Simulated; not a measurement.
An input:

```yaml
crystal:
  lattice:
    - [3.8860467765, 0.0, 0.0]
    - [-1.9430233882, 3.3654152287, 0.0]
    - [0.0, 0.0, 2.3348565166]
  atoms:
    - { symbol: Ni, position: [1.0, 0.0, 0.0] }
    - { symbol: Ni, position: [0.3333333333, 0.6666666667, 0.5] }
    - { symbol: Ni, position: [0.6666666667, 0.3333333333, 0.5] }
hamiltonian:
  xc: r2scan
  pseudopotentials:
    kind: paw
    paw:
      Ni: "pseudopotentials/Ni.paw"
basis:
  ecutwfc: 500
  fft_grid_basis: typed
kpoints:
  mp_grid: { grid: [10, 10, 15], shift: [0, 0, 0] }
magnetization:
  spin_polarized: false
scf:
  occupations: { method: fermi_dirac, width: 0.1 }
  lower_state_search: "off"
output:
  stress: true
```

Terminal output

```
Engine: dft, x86_64-unknown-linux-gnu
Pseudopotentials: kind: paw
Pseudopotential: Ni, paw, valence charge 18, recommended cutoff 500 eV (meta_gga) 
Functional definition: r2SCAN
  parameter k0 = 0.174
  parameter k1 = 0.065
  parameter a1 = 4.9479
  exchange = r2scan_x(k0 = k0, k1 = k1, a1 = a1)
  correlation = r2scan_c
Crystal: 3 atoms, lattice volume = 30.536 Å³
Basis set: ecut = 500 eV, 759 PW (Γ), exchange–correlation on 120×120×72 points (64 copies of the dense FFT grid, shifted against one another)
Bands: 33, of which v1, the nominal top of the filled ones, is band 27 counted from 1 (26 counted from 0)
Symmetry: 24 space group operations
Space group: P6/mmm (ITA 191), of the structure as read, at distance tolerance 3.1e-5 Å
k-points: 112 of 1500
Non-local potential: Ni, projectors of the file, l = 0: 3, l = 1: 2, l = 2: 3, l = 3: 1
PAW form: soft (Blöchl's): semilocal exchange-correlation on the pseudo side does not see the compensation charge
PAW frozen core: Ni, regenerated for the run's functional (the file was generated under x = pbe(κ = 0.804, μ = 0.2195149727645171), c = pbe(β = 0.06672455060314922))
PAW one-centre angular grid: Ni, 590 points (default); XC on 160 Gauss nodes
Initial density: superposition of atomic densities (neutral atoms: chi_scale 0, normalization atom), corrected by the library's trained network
Initial wavefunctions: pseudopotential atomic-orbital guess
Functional: x = r2scan, c = r2scan; τ floored in thin density (d = 2e-4 eV/Å³)
SCF iter   1: F=-17535.195578 eV  HF=-17535.084105 eV  |F-HF|=1.11e-1  |Δ(HF+E_count)|=         —  Δρ=2.52e-2  dr2=1.10e-1  dr2_τ=1.07e-1  ethr=1.77e-3  ⟨swp⟩=5.5  Hψ=13002  notcnv=0  defer=21
SCF iter   2: F=-17534.668009 eV  HF=-17535.279172 eV  |F-HF|=6.11e-1  |Δ(HF+E_count)|=   1.95e-1  Δρ=5.10e-2  dr2=6.40e-1  dr2_τ=4.06e-3  ethr=2.04e-4  ⟨swp⟩=2.5  Hψ=8709  notcnv=0  defer=50  recentre
SCF iter   3: F=-17534.269172 eV  HF=-17535.299755 eV  |F-HF|=1.03e0  |Δ(HF+E_count)|=   2.06e-2  Δρ=6.54e-2  dr2=1.11e0  dr2_τ=5.94e-3  ethr=2.04e-4  ⟨swp⟩=2.7  Hψ=6333  notcnv=0  defer=50
SCF iter   4: F=-17535.239059 eV  HF=-17535.257831 eV  |F-HF|=1.88e-2  |Δ(HF+E_count)|=   4.19e-2  Δρ=1.46e-2  dr2=3.74e-2  dr2_τ=7.12e-4  ethr=2.04e-4  ⟨swp⟩=2.0  Hψ=5380  notcnv=0  defer=51
SCF iter   5: F=-17535.251556 eV  HF=-17535.255913 eV  |F-HF|=4.36e-3  |Δ(HF+E_count)|=   1.92e-3  Δρ=5.16e-3  dr2=4.41e-3  dr2_τ=3.22e-4  ethr=6.93e-5  ⟨swp⟩=2.2  Hψ=6207  notcnv=0  defer=51
SCF iter   6: F=-17535.008487 eV  HF=-17535.264568 eV  |F-HF|=2.56e-1  |Δ(HF+E_count)|=   8.66e-3  Δρ=3.38e-2  dr2=2.84e-1  dr2_τ=1.79e-3  ethr=8.16e-6  ⟨swp⟩=2.0  Hψ=7584  notcnv=0  defer=51  recentre
SCF iter   7: F=-17535.252099 eV  HF=-17535.254005 eV  |F-HF|=1.91e-3  |Δ(HF+E_count)|=   1.06e-2  Δρ=4.75e-3  dr2=3.38e-3  dr2_τ=1.31e-5  ethr=8.16e-6  ⟨swp⟩=2.0  Hψ=7509  notcnv=0  defer=51
SCF iter   8: F=-17535.248319 eV  HF=-17535.254347 eV  |F-HF|=6.03e-3  |Δ(HF+E_count)|=   3.42e-4  Δρ=5.50e-3  dr2=7.20e-3  dr2_τ=3.09e-5  ethr=6.26e-6  ⟨swp⟩=1.7  Hψ=5440  notcnv=0  defer=47
SCF iter   9: F=-17535.254047 eV  HF=-17535.254142 eV  |F-HF|=9.46e-5  |Δ(HF+E_count)|=   2.05e-4  Δρ=6.65e-4  dr2=1.12e-4  dr2_τ=7.67e-7  ethr=6.26e-6  ⟨swp⟩=2.1  Hψ=5516  notcnv=0  defer=47
SCF iter  10: F=-17535.254100 eV  HF=-17535.254146 eV  |F-HF|=4.60e-5  |Δ(HF+E_count)|=   3.83e-6  Δρ=4.47e-4  dr2=4.91e-5  dr2_τ=1.61e-7  ethr=2.07e-7  ⟨swp⟩=1.3  Hψ=4422  notcnv=0  defer=47
SCF iter  11: F=-17535.254139 eV  HF=-17535.254146 eV  |F-HF|=7.04e-6  |Δ(HF+E_count)|=   2.11e-8  Δρ=1.75e-4  dr2=7.66e-6  dr2_τ=3.58e-8  ethr=9.10e-8  ⟨swp⟩=1.2  Hψ=3685  notcnv=0  defer=47
SCF iter  12: F=-17535.254145 eV  HF=-17535.254145 eV  |F-HF|=5.74e-8  |Δ(HF+E_count)|=   3.42e-7  Δρ=1.54e-5  dr2=6.31e-8  dr2_τ=5.31e-10  ethr=1.85e-10  ⟨swp⟩=4.8  Hψ=18032  notcnv=0
SCF 1 converged in 12 iterations: F = -17535.254145 eV  dr2 = 6.31e-8
SCF converged after 12 iterations
Free energy (F): -17535.254145 eV
Harris-Foulkes:  -17535.254145 eV  (|F-HF|=5.74e-8)
Internal energy: -17535.028053 eV  (E = F + TS)
E sigma→0 (E₀):  -17535.141099 eV
Entropy (-TS):   -0.226092 eV (-75.364 meV/atom)
Fermi energy:    19.341506 eV
--- Per-component energies (eV) ---
  E_band       = -849.776842
  E_kinetic    = 851.545076
  E_local      = -10037.150549  (includes V_loc(G=0)·N_el)
  E_nonlocal   = 1924.124198
  E_hartree    = 4211.960346
  E_xc         = -237.671319
  E_vxc        = -352.811837  (∫ρ·V_xc dr)
  E_paw        = -4934.595537  (= ΣΔE_a)
  E_vpaw       = -1685.540506  (= ΣTr[D̂ρ^β])
  E_aug_tail   = 0.000650  (compensation charges beyond the density's cutoff)
  E_vtau       = 26.131266  (kinetic-family band-sum trace: ∫τ·v_τ [+ j·A + Jᵃ·Aᵃ] dr)
  E_ewald      = -9312.340712
  E_core_change = -0.900206  (= ΣΔE_core)
  E_smearing   = -0.226092  (= −TS)
  E_closure    = -0.000000  (closes the sum)
  Σ components = -17535.254145   (vs F -17535.254145, Δ=0.00e0)
--- Stress (GPa, compression-positive) ---
       10.024259      -0.000000       0.000000
       -0.000000      10.024259      -0.000000
        0.000000      -0.000000       9.525325
  P = ⅓ Tr σ = 9.8579 GPa (98.579 kbar)
```

Launched by

```sh
dft run input.yaml --threads 1 --pin off --max-ram 3584MiB --backend cpu --events-out ev --progress --plain --runs-dir out
```

On 1 thread of Intel(R) Xeon(R) Platinum 8259CL CPU @ 2.50GHz (Skylake/Cascade Lake) (shared host) this took about 30 s of wall time and 30 s of CPU time.
